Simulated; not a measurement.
Theory: DFT PBE, scalar-relativistic, plane waves, PAW. All cells share a 420 eV cutoff and Γ-centred k meshes spaced at most about 0.3 Å⁻¹ (about 0.25 or finer for metals, 2π included). No spin polarisation.

Temperature and zero-point effects are left out.

**Question.** Which of these relaxed structures of GaSi2 is the lowest in energy?
A.

```
CELL_PARAMETERS angstrom
3.81878 0.00000 0.00000
-1.90939 3.30716 0.00000
0.00000 0.00000 4.94714
ATOMIC_POSITIONS crystal
Ga 0.00000 0.00000 0.00000
Si 0.66667 0.33333 0.74538
Si 0.66667 0.33333 0.25462
```

B.

```
CELL_PARAMETERS angstrom
4.10534 0.00000 0.00000
-2.05267 3.55533 0.00000
0.00000 0.00000 3.65308
ATOMIC_POSITIONS crystal
Ga 0.00000 0.00000 0.00000
Si 0.33333 0.66667 0.50000
Si 0.66667 0.33333 0.50000
```

C.

```
CELL_PARAMETERS angstrom
3.71584 0.00000 0.00000
-1.85792 3.21801 0.00000
0.00000 0.00000 9.27083
ATOMIC_POSITIONS crystal
Ga 0.33333 0.66667 0.37384
Ga 0.66667 0.33333 0.87384
Si 0.33333 0.66667 0.06705
Si 0.66667 0.33333 0.56705
Si 0.00000 0.00000 0.18410
Si 0.00000 0.00000 0.68410
```

**Answer.** C. The next of these, B, lies 161 meV/atom higher. Forms: C P6_3mc; B AlB2 type, P6/mmm; A P-6m2. Counting Si atoms around Ga (those within 1.25 times the shortest such distance or 1.15 times the sum of covalent radii; the shortest distance is added where it is long for a bond): C has Ga 7 from 2.8 Å; B has Ga 12 from 3.0 Å; A has Ga 6. C holds Si–Si nets (shortest 2.40 Å); B holds Si–Si nets (shortest 2.37 Å); A holds Si–Si chains (shortest 2.43 Å). All come from invented guesses. Even the lowest of the cells shown lies +0.23 eV/atom against the elements.

Cells relaxed within their symmetry can be saddle points. Some candidate types were left out of the draw beforehand, so a known form may be missing.
